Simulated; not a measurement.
input.yaml

```yaml
crystal:
  lattice:
    - [3.4013681693, 0.0, 0.0]
    - [-1.7006840847, 2.9456712423, 0.0]
    - [0.0, 0.0, 5.6529924154]
  atoms:
    - { symbol: Sn, position: [0.3333333333, 0.6666666667, 0.25] }
    - { symbol: Sn, position: [0.6666666667, 0.3333333333, 0.75] }
hamiltonian:
  xc: revpbe
  pseudopotentials:
    kind: paw
    paw:
      Sn: "pseudopotentials/Sn.paw"
basis:
  ecutwfc: 420
  fft_grid_basis: typed
kpoints:
  mp_grid: { grid: [17, 17, 9], shift: [0, 0, 0] }
magnetization:
  spin_polarized: false
scf:
  occupations: { method: fermi_dirac, width: 0.1 }
```

and its output:

```
Engine: dft, x86_64-unknown-linux-gnu
Pseudopotentials: kind: paw
Pseudopotential: Sn, paw, valence charge 14, recommended cutoff 420 eV (normal) 
Functional definition: revPBE
  parameter kappa = 1.245
  parameter beta = 0.06672455060314922
  exchange = pbe_x(kappa = kappa, mu = beta*pi^2/3)
  correlation = pbe_c(beta = beta)
Crystal: 2 atoms, lattice volume = 56.639 Å³
Basis set: ecut = 420 eV, 1099 PW (Γ)
Bands: 18, of which v1, the nominal top of the filled ones, is band 14 counted from 1 (13 counted from 0)
Symmetry: 24 space group operations
Space group: P63/mmc (ITA 194), of the structure as read, at distance tolerance 3.8e-5 Å
k-points: 165 of 2601
Non-local potential: Sn, projectors of the file, l = 0: 2, l = 1: 2, l = 2: 2, l = 3: 2
PAW form: soft (Blöchl's): semilocal exchange-correlation on the pseudo side does not see the compensation charge
PAW frozen core: Sn, regenerated for the run's functional, and the local potential with it (the file was generated under x = pbe(κ = 0.804, μ = 0.2195149727645171), c = pbe(β = 0.06672455060314922))
PAW one-centre angular grid: Sn, 590 points (default); XC on 64 Gauss nodes
Initial density: superposition of atomic densities (neutral atoms: chi_scale 0, normalization atom), corrected by the library's trained network
Initial wavefunctions: pseudopotential atomic-orbital guess
Functional: x = revpbe(κ = 1.245, μ = 0.2195149727645171), c = pbe(β = 0.06672455060314922)
SCF iter   1: F=—  HF=-12060.501507 eV  |F-HF|=—  |Δ(HF+E_count)|=         —  Δρ=2.18e-3  dr2=1.30e-3  ethr=1.77e-3  ⟨swp⟩=5.4  Hψ=14426  notcnv=0
SCF iter   2: F=—  HF=-12060.500119 eV  |F-HF|=—  |Δ(HF+E_count)|=   1.39e-3  Δρ=9.24e-4  dr2=2.76e-4  ethr=4.65e-6  ⟨swp⟩=2.0  Hψ=6511  notcnv=0
SCF iter   3: F=—  HF=-12060.500216 eV  |F-HF|=—  |Δ(HF+E_count)|=   9.73e-5  Δρ=4.02e-4  dr2=6.25e-5  ethr=9.87e-7  ⟨swp⟩=1.0  Hψ=2952  notcnv=0
SCF iter   4: F=—  HF=-12060.500239 eV  |F-HF|=—  |Δ(HF+E_count)|=   2.25e-5  Δρ=5.88e-5  dr2=1.96e-6  ethr=2.23e-7  ⟨swp⟩=2.0  Hψ=3593  notcnv=0
iter 5 did not close the SCF: its close was put off for the readings that it lacked (scf_convergence_deferred on its scf_iter line)
SCF iter   5: F=-12060.500239 eV  HF=-12060.500239 eV  |F-HF|=9.03e-9  |Δ(HF+E_count)|=  3.64e-10  Δρ=7.86e-6  dr2=3.91e-8  ethr=7.00e-9  ⟨swp⟩=2.9  Hψ=5325  notcnv=0
SCF iter   6: F=-12060.500239 eV  HF=-12060.500239 eV  |F-HF|=8.15e-10  |Δ(HF+E_count)|=   2.50e-9  Δρ=1.63e-6  dr2=1.24e-9  ethr=1.39e-10  ⟨swp⟩=1.0  Hψ=8900  notcnv=0
SCF 1 converged in 6 iterations: F = -12060.500239 eV  dr2 = 1.24e-9
SCF converged after 6 iterations
Free energy (F): -12060.500239 eV
Harris-Foulkes:  -12060.500239 eV  (|F-HF|=8.15e-10)
Internal energy: -12060.464714 eV  (E = F + TS)
E sigma→0 (E₀):  -12060.482476 eV
Entropy (-TS):   -0.035525 eV (-17.762 meV/atom)
Fermi energy:    10.365528 eV
--- Per-component energies (eV) ---
  E_band       = -175.876521
  E_kinetic    = 370.260547
  E_local      = -1702.733741  (includes V_loc(G=0)·N_el)
  E_nonlocal   = -66.480645
  E_hartree    = 1059.614355
  E_xc         = -766.084437
  E_vxc        = -190.815216  (∫ρ·V_xc dr)
  E_paw        = -8280.929050  (= ΣΔE_a)
  E_vpaw       = -705.336323  (= ΣTr[D̂ρ^β])
  E_aug_tail   = -0.000001  (compensation charges beyond the density's cutoff)
  E_ewald      = -2674.149778
  E_core_change = 0.038035  (= ΣΔE_core)
  E_smearing   = -0.035525  (= −TS)
  E_closure    = 0.000000  (closes the sum)
  Σ components = -12060.500239   (vs F -12060.500239, Δ=0.00e0)
```

Timing: the run behind this (2 atoms in its input) took 1.5 s (wall time) on 2 threads of Intel Xeon 6975P-C (Granite Rapids). The host was shared, and the program was a development build.
